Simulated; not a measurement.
Level of theory: DFT PBE, scalar-relativistic, plane waves, PAW. Cutoff 420 eV, Γ-centred meshes of about 0.25 Å⁻¹ or finer for metals and 0.3 Å⁻¹ for insulators (2π included), Gaussian smearing. Collinear spin where magnetic atoms keep a moment.

Temperature and zero-point effects are left out.

Compare these two cells of NiF₄, each relaxed at this level.

1. (ferromagnetic moments up to 1.1 μB)

```
Ni F
1.0
     2.96621   -3.16896    0.00000
     2.96621    3.16896    0.00000
     0.00000    0.00000    5.70678
Ni F
1 4
Direct
  0.00000 0.00000 0.50000
  0.19322 0.80678 0.71293
  0.80678 0.19322 0.28707
  0.80678 0.19322 0.71293
  0.19322 0.80678 0.28707
```

2. (ferromagnetic moments up to 2.1 μB)

```
Ni F
1.0
    -2.87727    2.87727    2.87727
     2.87727   -2.87727    2.87727
     2.87727    2.87727   -2.87727
Ni F
1 4
Cartesian
  0.0000 0.0000 0.0000
  1.0133 1.0133 1.0133
  -1.8639 1.8639 1.8639
  1.8639 1.8639 -1.8639
  1.8639 -1.8639 1.8639
```

Task: Which is lower in energy, and by how much?

Result: They are level within the accuracy (3 meV/atom apart, with cell 1 the lower in these runs). Cell 1 has space group Cmmm (No. 65), 21.5 Å³/atom and a gap of 0.04 eV on its mesh; cell 2 has space group I-43m (No. 217), 19.1 Å³/atom and no gap. In cell 1, Ni is surrounded by 4 F at 1.73 Å; F has 1 Ni at 1.73 Å. In cell 2, Ni has 4 F at 1.76 Å; F is surrounded by 1 Ni at 1.76 Å. Both come from trial cells of a structure search, whose lowest cell (Cmmm, 15.0 Å³/atom) lies 114 meV/atom below the lower of the two.

The k mesh leaves some 4 meV/atom of noise in the energy of each metallic cell. No dispersion correction is applied, so the spacing and binding between layers, chains or molecules are poorly described (Cmmm, I-43m), and this can change margins and order among such cells. No Hubbard U is applied to the open shell of Ni. The magnetic state reached may not be the lowest. Small gaps are read on the mesh alone, and bands can cross between its points. In such compounds a missing gap is often an artefact of a semilocal functional without U, since the open shell pins the Fermi level. Cells relaxed within their symmetry can be saddle points. Some structure types and database cells were kept out of the candidates from the start, so a known form may be missing.

Cost: 3 of the runs behind this (PBE cell relaxation; inputs of 5 atoms) took 32 to 89 s of wall time each, on 1 to 4 threads of Arm Neoverse V1. Launch command of the longest: `dft run input.yaml --threads 1 --pin off --max-ram 2560MiB --backend cpu --events-out ev --progress --plain --runs-dir out`. The hosts were shared, so the times are rough. The program was a development build.
